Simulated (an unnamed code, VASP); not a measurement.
# GaSb: VASP beside the unnamed code

```
CELL_PARAMETERS angstrom
4.31045 0.00000 0.00000
-2.15523 3.73296 0.00000
0.00000 0.00000 24.87950
ATOMIC_POSITIONS crystal
Ga 0.33333 0.66667 0.35898
Sb 0.66667 0.33333 0.38620
```

The cell was built by a generator and needn't be a form met in nature.

Alike in both runs: functional PBEsol; k mesh 6 × 6 × 1; occupations gaussian, width 0.02 eV; no spin polarisation.

The unnamed code relaxed the structure, and its values are those at the end. VASP's run is a single point on that final structure, the one shown.

|  | VASP | unnamed code |
| --- | --- | --- |
| version | VASP 6.6.1 | unnamed code |
| potentials or method | VASP PAW PBE potentials, release 64 (Ga_d, Sb) | scalar-relativistic, plane waves, PAW |
| plane-wave cutoff (eV) | 520 | 420 |
| valence electrons in the cell | 18 | 28 |

|  | VASP | unnamed code | unnamed code less VASP |
| --- | --- | --- | --- |
| gap on the k mesh at the Fermi level (eV) | 0.99 | 1.00 | +0.010 |
| least direct gap on the mesh (eV) | 0.99 | 1.00 | +0.010 |
| rms of the force components (eV/Å) | 0.005 | 0.002 | -0.0032 |

The two sets of potentials don't hold the same shells in valence.

Caveats: the PAW data sets were made with another functional, which shifts forces and pressure a little (VASP); spin-orbit coupling is left out, which moves the levels of the heavy elements.

Run times:

- unnamed code: 4.2 s of wall time on 4 threads of an Intel Xeon 6975P-C (Granite Rapids), started by `dft run input.yaml --threads 4 --pin off --max-ram 11264MiB --backend cpu --events-out ev --progress --plain --runs-dir out`.

Each time is that of a single run on a host shared with other jobs, which can slow it. The unnamed code's time covers its whole relaxation, of 3 steps. The unnamed code was a development build. These times show the scale of the cost.
